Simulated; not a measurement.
# H started on an O site next to O started in the widest void in cubic perovskite SrZrO3, 41 atoms, charge 0

All numbers come from an electronic-structure code (PAW, plane waves, no spin–orbit coupling) at the single k point (¼, ¼, ¼) without its symmetry partners. The atoms were relaxed with PBEsol in a fixed cell; other functionals are single points on those atoms unless said otherwise. The valence top and gap of the host come from its small cell on a dense mesh, with the band extrema sought between the mesh points, lined up by the mean potential, PBEsol gap 3.31 eV, HSE06 gap 4.90 eV.

Cell: a = 8.260 Å, b = 8.260 Å, c = 8.260 Å, α = 90.00°, β = 90.00°, γ = 90.00°.

Nearest atoms after relaxation, from the placed atom (for vacancies from the middle of the vacant sites): O at 1.66 Å, Zr at 2.13 Å, O at 2.24 Å, O at 2.31 Å, Sr at 2.44 Å, Zr at 2.45 Å, Sr at 2.47 Å, O at 2.85 Å.

Chemical potentials μ are those of reference phases of the elements at zero temperature by the same functional (the usual solids, diamond for C, grey Sn, and the molecules H2, N2, O2, F2, Cl2, Br2 and S8).

| functional | E(defect) − E(host) − Σ nμ + q·E_VBM (eV) | monopole (eV) | alignment (eV) | formation energy at E_F = VBM (eV) | moment (μB) | wall time, shared host |
| --- | --- | --- | --- | --- | --- | --- |
| PBEsol | 0.56 | 0.00 | 0.00 | 0.56 | 1.0 | 30 s on NVIDIA GB300 (relaxation) |

(1) Estimate the formation energy and moment that HSE06 gives on these atoms.

HSE06 one-electron levels near the gap (the ten most localised at most), from the host's valence top:

```
level (eV)  spin  filling  atoms sharing it  element of the atom with most weight
      1.20    up     1.00               4.3                                     H
      4.04  down     0.00               4.5                                     H
```

All elements are taken at their own reference at once; growth conditions shift these energies, within the limits that competing phases set.

The ideal cubic host may itself distort, and that gain is in these energies.

One k point and a cell of this size can leave errors of several tenths of an eV in such numbers.

Results:

(1) 1.23 eV at E_F = VBM, moment 1.0 μB.
